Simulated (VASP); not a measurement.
# Tl: training a machine-learned force field on the fly

Tl, P6_3/mmc (no. 194), 36 atoms in the cell. PBE, on-the-fly training of a machine-learned force field; PAW potentials Tl (PBE set).

Ensemble: NpT.

## Input

INCAR.step1:
```
ALGO = Fast
EDIFF = 1E-5
ENCUT = 260
GGA = PE
IBRION = 0
ISIF = 3
ISMEAR = -1
ISYM = 0
KPAR = 4
LANGEVIN_GAMMA = 10
LANGEVIN_GAMMA_L = 10
LASPH = True
LCHARG = False
LREAL = Auto
LWAVE = False
MDALGO = 3
ML_LMLFF = True
ML_MODE = train
NCORE = 2
NELM = 60
NSW = 3000
PMASS = 100
POTIM = 4.0
PREC = Normal
RANDOM_SEED = 784600 0 0
SIGMA = 0.05
TEBEG = 155
TEEND = 674
```

INCAR.step2, as INCAR.step1 but for:
```
- NSW = 3000
- TEBEG = 155
- TEEND = 674
+ NSW = 1500
+ TEBEG = 1096
+ TEEND = 1096
```

INCAR.step3, as INCAR.step2 but for:
```
- NSW = 1500
- TEEND = 1096
+ NSW = 3000
+ TEEND = 548
```

INCAR.step4:
```
ALGO = Fast
EDIFF = 1E-5
ENCUT = 260
GGA = PE
ISMEAR = -1
ISYM = 0
KPAR = 4
LASPH = True
LCHARG = False
LREAL = Auto
LWAVE = False
ML_LMLFF = True
ML_MODE = refit
NCORE = 2
NELM = 60
PREC = Normal
SIGMA = 0.05
```

KPOINTS:
```
k-points
0
Monkhorst-Pack
  2 2 2
```

ICONST:
```
LA 1 2 0
LA 1 3 0
LA 2 3 0
LR 1 0
LR 2 0
LR 3 0
S 1 0 0 0 0 0 0
S 0 1 0 0 0 0 0
S 0 0 1 0 0 0 0
S 0 0 0 1 -1 0 0
S 0 0 0 1.0657793 0 -1 0
```

POSCAR.step1:
```
Tl
1.0
   10.3680000000      0.0000000000      0.0000000000
   -5.1840000000      8.9789513865      0.0000000000
    0.0000000000      0.0000000000     11.0500000000
Tl
36
Direct
    0.2222222222      0.1111111111      0.3750000000
    0.2222222222      0.1111111111      0.8750000000
    0.2222222222      0.4444444444      0.3750000000
    0.2222222222      0.4444444444      0.8750000000
    0.2222222222      0.7777777778      0.3750000000
    0.2222222222      0.7777777778      0.8750000000
    0.5555555556      0.1111111111      0.3750000000
    0.5555555556      0.1111111111      0.8750000000
    0.5555555556      0.4444444444      0.3750000000
    0.5555555556      0.4444444444      0.8750000000
    0.5555555556      0.7777777778      0.3750000000
    0.5555555556      0.7777777778      0.8750000000
    0.8888888889      0.1111111111      0.3750000000
    0.8888888889      0.1111111111      0.8750000000
    0.8888888889      0.4444444444      0.3750000000
    0.8888888889      0.4444444444      0.8750000000
    0.8888888889      0.7777777778      0.3750000000
    0.8888888889      0.7777777778      0.8750000000
    0.1111111111      0.2222222222      0.1250000000
    0.1111111111      0.2222222222      0.6250000000
    0.1111111111      0.5555555556      0.1250000000
    0.1111111111      0.5555555556      0.6250000000
    0.1111111111      0.8888888889      0.1250000000
    0.1111111111      0.8888888889      0.6250000000
    0.4444444444      0.2222222222      0.1250000000
    0.4444444444      0.2222222222      0.6250000000
    0.4444444444      0.5555555556      0.1250000000
    0.4444444444      0.5555555556      0.6250000000
    0.4444444444      0.8888888889      0.1250000000
    0.4444444444      0.8888888889      0.6250000000
    0.7777777778      0.2222222222      0.1250000000
    0.7777777778      0.2222222222      0.6250000000
    0.7777777778      0.5555555556      0.1250000000
    0.7777777778      0.5555555556      0.6250000000
    0.7777777778      0.8888888889      0.1250000000
    0.7777777778      0.8888888889      0.6250000000
```

Commands (each step's output is kept before the next begins):
```
cat potpaw_PBE.64/Tl/POTCAR > POTCAR
cp INCAR.step1 INCAR
cp POSCAR.step1 POSCAR
mpirun -np 8 vasp_std > vasp.out
cp ML_ABN ../ML_AB1
cp ML_ABN ML_AB
cp INCAR.step2 INCAR
mpirun -np 8 vasp_std > vasp.out
cp ML_ABN ../ML_AB1
cp CONTCAR POSCAR
cp ML_ABN ML_AB
cp INCAR.step3 INCAR
mpirun -np 8 vasp_std > vasp.out
cp ML_ABN ../ML_AB1
cp ML_FFN ../ML_FFB
cp ML_ABN ML_AB
cp INCAR.step4 INCAR
mpirun -np 8 vasp_std > vasp.out
cp ML_FFN ../ML_FF
```

## Result

- Force error on the training data (eV/Å): 0.0217
- Energy error on the training data (eV/atom): 0.00119
- Steps with first-principles forces: 147
- Steps in all: 1231

Stages of the training:

| From (K) | To (K) | Steps | With first-principles forces | Force error (eV/Å) |
|---|---|---|---|---|
| 155 | 674 | 601 | 54 | 0.0135 |
| 1096 | 1096 | 301 | 53 | 0.0188 |
| 1096 | 548 | 329 | 40 | 0.0219 |

ICONST holds the cell's shape from the second stage on; the first runs without it.

Its time limit ended the stage from 155 to 674 K at step 601 of 3000, near 259 K.

Its time limit ended the stage from 1096 to 1096 K at step 301 of 1500, near 1096 K.

Its time limit ended the stage from 1096 to 548 K at step 329 of 3000, near 1036 K.

The force field was trained in 1231 steps, 147 of them with a first-principles calculation.

VASP 6.6.1 took 13560 s on 8 cores (AMD EPYC 7R43 (Zen 3)), a shared host.
